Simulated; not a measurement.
This CdHg2Se3 structure is the end of a relaxation. The cell was found from a structure generator's guess, not taken from experiment.

The calculation used an electronic-structure code, DFT PBE, scalar-relativistic, plane waves, PAW. Cutoff 420 eV, Γ-centred mesh, Gaussian smearing, no spin polarisation.

```
Cd Hg Se
1.0
     4.41414    0.00000    0.00000
    -2.20707    3.82276    0.00000
     0.00000    0.00000   10.79390
Cd Hg Se
1 2 3
Direct
  0.00000 0.00000 0.00090
  0.66667 0.33333 0.66757
  0.33333 0.66667 0.33222
  0.00000 0.00000 0.75167
  0.66667 0.33333 0.41683
  0.33333 0.66667 0.08081
```

Energies over the elements count from the elements' standard structures at the same level, with no fitted energy shifts. The references include crystalline Hg.

(1) What space group does it have?

(2) What is its formation energy per atom?

(3) Is it a metal?

Answers

(1) P3m1 (No. 156), with Cd and Hg ordered on zinc blende sites. Conventional cell: a = 4.414 Å, c = 10.794 Å. Around Cd lie 4 Se at 2.69 Å; around Hg on its first site lie 4 Se at 2.71 Å; Hg on its second site is surrounded by 4 Se at 2.71 Å; Se on its first site is surrounded by 1 Cd at 2.69 Å and 3 Hg at 2.71 Å; 2 more sites not described.

(2) −0.35 eV/atom. A negative formation energy is needed for stability but isn't enough: competing phases decide.

(3) There is no gap on the 12×12×4 mesh, but valence and conduction bands meet within 0.015 eV, so at this level it has a zero gap rather than a metal's Fermi surface.

The last run used a 12×12×4 mesh (in the run's order of axes) for its 6-atom cell and Gaussian smearing of 0.10 eV. These runs have no spin–orbit coupling, which can matter for Hg. The reference form of Se is held partly by dispersion forces, which this level lacks. A later test with randomly moved atoms came back to the same energy, though modes that don't fit the test's cell weren't probed.

Wall times with 6 atoms in the input, where recorded: PBE single point, 3.2 s; PBE cell relaxation, 41 s. They ran on 4 threads of Arm Neoverse V2. Launch command: `dft run input.yaml --threads 4 --pin off --max-ram 8192MiB --backend cpu --events-out ev --progress --plain --runs-dir out`. Each time covers all that its run computed. The hosts were shared, and the program was a development build.
